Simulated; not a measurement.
Theory: DFT PBE, scalar-relativistic, plane waves, PAW. Settings: cutoff 420 eV, Γ-centred meshes spaced at most about 0.3 Å⁻¹, and about 0.25 Å⁻¹ or finer for metals (2π included), Gaussian smearing. No spin polarisation.

Temperature and zero-point effects are left out.

Compare these two cells of Ga3PN2, each relaxed at this level.

A.

```cif
data_structure
_symmetry_space_group_name_H-M 'P6/mmm'
_symmetry_Int_Tables_number 191
_cell_length_a 5.6537
_cell_length_b 5.6537
_cell_length_c 2.8353
_cell_angle_alpha 90.000
_cell_angle_beta 90.000
_cell_angle_gamma 120.000
_cell_volume 78.49
loop_
_atom_site_label
_atom_site_type_symbol
_atom_site_symmetry_multiplicity
_atom_site_Wyckoff_symbol
_atom_site_fract_x
_atom_site_fract_y
_atom_site_fract_z
_atom_site_occupancy
Ga1 Ga 3 g 0.50000 0.00000 0.50000 1
P1 P 1 a 0.00000 0.00000 0.00000 1
N1 N 2 c 0.33333 0.66667 0.00000 1
```

B.

```cif
data_structure
_symmetry_space_group_name_H-M 'R-3m:H'
_symmetry_Int_Tables_number 166
_cell_length_a 5.7331
_cell_length_b 5.7331
_cell_length_c 11.8609
_cell_angle_alpha 90.000
_cell_angle_beta 90.000
_cell_angle_gamma 120.000
_cell_volume 337.62
loop_
_atom_site_label
_atom_site_type_symbol
_atom_site_symmetry_multiplicity
_atom_site_Wyckoff_symbol
_atom_site_fract_x
_atom_site_fract_y
_atom_site_fract_z
_atom_site_occupancy
Ga1 Ga 9 d 0.83333 0.16667 0.16667 1
P1 P 3 a 0.00000 0.00000 0.00000 1
N1 N 6 c 0.33333 0.66667 0.41078 1
```

Problem. Which would you expect to be lower, and how large is the difference?

Solution. B is lower, by 13 meV/atom. A has space group P6/mmm (No. 191), 13.1 Å³/atom and no gap on its mesh; B has space group R-3m (No. 166), 18.8 Å³/atom and no gap. The lower one is the more open, so pressure narrows the difference. Even the lower one lies +0.58 eV/atom against the reference forms of the elements (uncorrected), so neither is stable at this level. In A, Ga has 4 N at 2.16 Å, 6 Ga at 2.83–2.84 Å and 4 P at 3.16 Å; around P lie 2 P at 2.84 Å and 12 Ga at 3.16 Å; around N lie 6 Ga at 2.16 Å. In B, Ga is surrounded by 2 N at 1.96 Å and 2 P at 2.58 Å; around P lie 6 Ga at 2.58 Å; N is surrounded by 3 Ga at 1.96 Å. Both come from invented guesses. The lowest form computed isn't among them: it has P and N ordered on rock salt sites, space group P-3m1 (No. 164), 12.1 Å³/atom and lies 0.40 eV/atom below the best shown.

The k mesh leaves some 4 meV/atom of noise in the energy of each metallic cell. The zero gap of P6/mmm, R-3m may come from the functional, which often closes small gaps. Cells relaxed within their symmetry can be saddle points. Some types were kept out of the candidates beforehand, so the set may lack a known form.
